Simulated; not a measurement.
All numbers below come from DFT PBE, scalar-relativistic, plane waves, PAW. Cutoff 420 eV, Γ-centred meshes of about 0.25 Å⁻¹ or finer for metals and 0.3 Å⁻¹ for insulators (2π included), Gaussian smearing. These runs have no spin polarisation.

All energies are static (0 K, no zero-point motion).

Compare these two cells of Cd2ReGe2Se, each relaxed at this level.

A.

Space group P4mm (No. 99). a = 4.236 Å, b = 4.236 Å, c = 7.211 Å, α = 90.00°, β = 90.00°, γ = 90.00°
```tsv
atom	site	symmetry	x	y	z
Cd	1b	4mm	0.5000	0.5000	0.6462
Cd	1a	4mm	0.0000	0.0000	0.4098
Re	1a	4mm	0.0000	0.0000	0.7920
Ge	2c	2mm.	0.5000	0.0000	0.9652
Se	1b	4mm	0.5000	0.5000	0.2216
```

B.

Space group P-6m2 (No. 187). a = 3.993 Å, b = 3.993 Å, c = 9.267 Å, α = 90.00°, β = 90.00°, γ = 120.00°
```json
{"atom": "Cd", "site": "2g", "symmetry": "3m.", "x": "0.0000", "y": "0.0000", "z": "0.6809"}
{"atom": "Re", "site": "1a", "symmetry": "-6m2", "x": "0.0000", "y": "0.0000", "z": "0.0000"}
{"atom": "Ge", "site": "2h", "symmetry": "3m.", "x": "0.3333", "y": "0.6667", "z": "0.8678"}
{"atom": "Se", "site": "1f", "symmetry": "-6m2", "x": "0.6667", "y": "0.3333", "z": "0.5000"}
```

Question: Which form is favoured at zero pressure, and by what margin per atom?

Answer: B is lower, by 132 meV/atom. A has space group P4mm (No. 99), 21.6 Å³/atom and no gap on its mesh; B has space group P-6m2 (No. 187), 21.3 Å³/atom and no gap. Counting Ge or Se atoms around Cd and Re (for each partner element, those within 1.25 times its shortest distance or 1.15 times the sum of covalent radii, where it is the nearest in units of that sum or under 1.3; the shortest distance is added where it is long for a bond; a slash parts the counts of unlike sites), A has Cd 4 from 3.3 Å/5, Re 4 and B has Cd 6, Re 6. B holds Ge–Ge pairs (shortest 2.45 Å); in A the shortest Ge–Ge distance is 3.00 Å. Even the lower one lies +0.10 eV/atom against the reference forms of the elements (uncorrected), so neither is stable at this level. Both come from trial cells of a structure search.

Spin–orbit coupling, which can matter for Re, is left out. Trial moments fell under 0.15 μB along the way in P4mm and P-6m2; another start might hold them. Cells relaxed within their symmetry can be saddle points.

Wall time of the runs, where recorded: PBE cell relaxation (4 runs, 6 atoms), 2.1 to 4.5 min each on one thread; PBE phonon run, 18 min on 3 threads. They ran on Arm Neoverse V1. Launch command of the longest: `dft run input.yaml --threads 3 --pin off --max-ram 7680MiB --backend cpu --events-out ev --progress --plain --runs-dir out`. This isn't a like-for-like benchmark. The hosts were shared with other jobs. The program was a development build.
